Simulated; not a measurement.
Theory: DFT PBE, scalar-relativistic, plane waves, PAW. Several structures of TeWS₄ were relaxed, and the powder pattern of one of them was computed from 10° to 70° in 2θ (λ = 1.5406 Å; lines under 1 % are left out).

Cu Kα1 powder pattern (kinematic, no thermal factors).
2θ (°) (relative intensity): 20.80 (9), 20.93 (100), 29.39 (9), 29.77 (32), 36.36 (77), 36.60 (18), 42.33 (61), 42.61 (25), 47.35 (1), 47.87 (1), 47.94 (42), 52.61 (18), 56.94 (5), 57.23 (23), 57.40 (2), 60.97 (7), 61.84 (5), 65.21 (10), 66.00 (3), 66.05 (2), 69.31 (6), 69.92 (13)

Task: Which structure gives it?
A.

```
Te W S
1.0
    -2.99818    2.99818    3.03689
     2.99818   -2.99818    3.03689
     2.99818    2.99818   -3.03689
Te W S
1 1 4
Direct
  0.00000 0.00000 0.00000
  0.50000 0.50000 0.00000
  0.91822 0.41822 0.83644
  0.58178 0.08178 0.16356
  0.08178 0.91822 0.50000
  0.41822 0.58178 0.50000
```

B.

```
Te W S
1.0
     4.20645   -4.24170    0.00000
     4.20645    4.24170    0.00000
     0.00000    0.00000    3.85233
Te W S
1 1 4
Direct
  0.50000 0.50000 0.50000
  0.00000 0.00000 0.00000
  0.17439 0.82561 0.50000
  0.82561 0.17439 0.50000
  0.28217 0.28217 0.00000
  0.71783 0.71783 0.00000
```

C.

```
Te W S
1.0
     3.05658    0.00000    0.00000
     0.00000    3.05658    0.00000
     0.00000    0.00000   14.03823
Te W S
1 1 4
Cartesian
  1.5283 1.5283 7.0191
  0.0000 0.0000 0.0000
  0.0000 0.0000 8.8398
  1.5283 1.5283 1.4330
  1.5283 1.5283 12.6053
  0.0000 0.0000 5.1984
```

Result: A. Its strongest line, at 2θ = 20.93°, has d = λ/(2 sin θ) = 4.240 Å and is the (1 1 0) reflection of the conventional I422 cell with a = 5.996 Å, c = 6.074 Å. The others have their strongest lines at 27.5° (B); 12.6° (C).

The cells needn't be stable.
